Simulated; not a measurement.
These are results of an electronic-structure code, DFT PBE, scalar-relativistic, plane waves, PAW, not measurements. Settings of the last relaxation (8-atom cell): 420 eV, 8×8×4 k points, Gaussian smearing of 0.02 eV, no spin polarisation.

Energies over the elements count from the elements' standard structures at the same level, with no fitted energy shifts.

Q: Give a relaxed trial structure of a tetragonal semiconductor made of Al, As and B, with a gap near 0.9 eV, a formation energy near −0.22 eV/atom and a density near 3.87 g/cm³, in a cell of 8 atoms. Its symmetry should be P-4m2 (No. 115).

A: Al₃BAs₄, space group P-4m2 (No. 115). Al on a site of symmetry -4m2 is surrounded by 4 As at 2.44 Å; around Al on a site of symmetry 2mm lie 4 As at 2.44–2.45 Å; B has 4 As at 2.24 Å; around As on its first site lie 2 B at 2.24 Å and 2 Al at 2.45 Å; 1 more site not described.

```
CELL_PARAMETERS angstrom
3.86123 0.00000 0.00000
0.00000 3.86123 0.00000
0.00000 0.00000 11.25524
ATOMIC_POSITIONS crystal
Al 0.00000 0.00000 0.00000
Al 0.50000 0.50000 0.26500
Al 0.50000 0.50000 0.73500
B 0.00000 0.00000 0.50000
As 0.50000 0.00000 0.39931
As 0.00000 0.50000 0.60069
As 0.50000 0.00000 0.86738
As 0.00000 0.50000 0.13262
```

The volume per atom is 20.98 Å³ and the density is 3.87 g/cm³. The energy over the elements is −0.223 eV/atom. The gap on the 8×8×4 mesh of the 8-atom cell is 0.89 eV.

The structure comes from a generated guess, relaxed at this level; another structure or a mixture of phases may lie lower. Other answers may fit too; this one was computed.

Kohn–Sham gaps at this level usually fall short of measured ones. The reference form of As is held partly by dispersion forces, which this level lacks. A structure relaxed within its symmetry needn't be a true minimum. Another cell of Al3BAs4 relaxed alike, in I-42m, lies 58 meV/atom lower, so this cell isn't the stable form at this level.

Wall times with 8 atoms in the input, where recorded: PBE single point, 6.3 s; PBE cell relaxation (3 runs), 52 s to 2.5 min each. They ran on one thread of Arm Neoverse V1. Launch command: `dft run input.yaml --threads 1 --pin off --max-ram 2560MiB --backend cpu --events-out ev --progress --plain --runs-dir out`. The times give a sense of scale, and aren't a controlled comparison. The hosts were shared with other jobs. The program was a development build.
